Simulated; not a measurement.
## Structure search: one SnGe2 candidate

Level of theory: DFT PBE, scalar-relativistic, plane waves, PAW. Cutoff 420 eV, Gaussian smearing, Γ-centred meshes. Cell and atoms relax first on a coarse mesh, the cell is then made exact in the group found at 0.06 to 0.08 Å, and last on a converged mesh; the steps can't lower the symmetry of their start. No spin polarisation.

The guess for SnGe2 was made by a generator: random cell by space group and Wyckoff sites (C2, No. 5). The dimensions are guesses.

```xyz
3
Lattice="3.0870 -3.3998 0.0000 3.0870 3.3998 0.0000 -1.2754 0.0000 3.6403" Properties=species:S:1:pos:R:3 pbc="T T T"
Sn    3.0870    2.7167    0.0000
Ge    3.2219    0.0124    0.9117
Ge    1.6767    0.0124    2.7286
```

Energies over the elements count from the elements' standard structures at the same level, with no fitted energy shifts. The references include grey tin.

Problem. What does it relax into?

Solution. The symmetry goes from C2 (No. 5) to R-3m (No. 166). The volume per atom shrinks by 12.3 %, from 25.5 to 22.3 Å³. The shortest distance goes from 1.84 Å (Ge–Ge) to 2.65 Å (Ge–Ge). The end is written in a standard setting, so origin, axes and order of atoms can differ from the start's. Conventional cell: a = 5.244 Å, c = 8.443 Å. Sn has 8 Ge at 2.90–3.03 Å; Ge has 1 Ge at 2.65 Å, 4 Sn at 2.90–3.03 Å and 3 Ge at 3.03 Å.

```
CELL_PARAMETERS angstrom
2.62204 1.51383 2.81419
-2.62204 1.51383 2.81419
0.00000 -3.02767 2.81419
ATOMIC_POSITIONS crystal
Sn 0.00000 0.00000 0.00000
Ge 0.34319 0.34319 0.34319
Ge 0.65681 0.65681 0.65681
```

Problem. How does it come out in energy, and is it a metal?

Solution. The formation energy is +0.19 eV/atom and the gap on the 10×10×10 mesh of the 3-atom cell is 0 eV (a metal).

It can't be a ground state, since the elements alone are lower.

The last run used Gaussian smearing of 0.10 eV. The end has C2/m (No. 12) at a tolerance of 0.01 Å; the cell shown is made exact in the group found at 0.05 Å. Symmetry constrained the relaxation, so the result can be a saddle point. Another cell of the same search, in P-3m1, lies 154 meV/atom lower, so this cell isn't the stable form at this level.

Cost: 3 of the runs behind this (PBE cell relaxation; inputs of 3 to 6 atoms) took 3.2 to 7.5 min of wall time each, on one thread of Intel Xeon at 2.5 GHz (Skylake/Cascade Lake). Launch command: `dft run input.yaml --threads 1 --pin off --max-ram 2560MiB --backend cpu --events-out ev --progress --plain --runs-dir out`. The hosts were shared, so the times are rough. The program was a development build.
